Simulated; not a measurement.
Theory: DFT PBE, scalar-relativistic, plane waves, PAW. Cutoff 420 eV, Γ-centred meshes of about 0.25 Å⁻¹ or finer for metals and 0.3 Å⁻¹ for insulators (2π included), Gaussian smearing. No spin polarisation.

These are static total energies at zero pressure.

Two forms of Ca₅SiN₂ were relaxed alike.

A.

```
CELL_PARAMETERS angstrom
-2.38795 2.38795 7.77727
2.38795 -2.38795 7.77727
2.38795 2.38795 -7.77727
ATOMIC_POSITIONS crystal
Ca 0.50000 0.50000 0.00000
Ca 0.14200 0.64200 0.50000
Ca 0.64200 0.14200 0.50000
Ca 0.85800 0.35800 0.50000
Ca 0.35800 0.85800 0.50000
Si 0.00000 0.00000 0.00000
N 0.34319 0.34319 0.00000
N 0.65681 0.65681 0.00000
```

B.

```
CELL_PARAMETERS angstrom
2.44631 -7.31731 0.00000
2.44631 7.31731 0.00000
0.00000 0.00000 4.87111
ATOMIC_POSITIONS crystal
Ca 0.00000 0.00000 0.00000
Ca 0.33054 0.66946 0.00000
Ca 0.66946 0.33054 0.00000
Ca 0.13827 0.86173 0.50000
Ca 0.86173 0.13827 0.50000
Si 0.50000 0.50000 0.50000
N 0.83502 0.16498 0.00000
N 0.16498 0.83502 0.00000
```

Problem. Which form is favoured at zero pressure, and by what margin per atom?

Solution. B is lower, by 142 meV/atom. A has space group I4/mmm (No. 139), 22.2 Å³/atom and a gap of 0.43 eV on its mesh; B has space group Cmmm (No. 65), 21.8 Å³/atom and no gap. Counting Ca or Si atoms around N (for each partner element, those within 1.25 times its shortest distance or 1.15 times the sum of covalent radii, where it is the nearest in units of that sum or under 1.3), A has N 5 and B has N 6. Both come from trial cells of a structure search.

Kohn–Sham gaps at this level usually fall short of measured ones. Trial moments fell under 0.15 μB along the way in Cmmm; another start might hold them. With atoms moved at random, B came back. A had no clear such test and can be a saddle point.

Wall times, where recorded: PBE single point (2 runs, 8 atoms), 43 to 44 s each on one thread; PBE cell relaxation (2 runs, 8 atoms), 2.9 to 3.8 min each on one thread; PBE phonon run, 7.6 min on 3 threads. They ran on Arm Neoverse V2. Launch command of the longest: `dft run input.yaml --threads 3 --pin off --max-ram 7680MiB --backend cpu --events-out ev --progress --plain --runs-dir out`. This isn't a like-for-like benchmark. The hosts were shared, and the program was a development build.
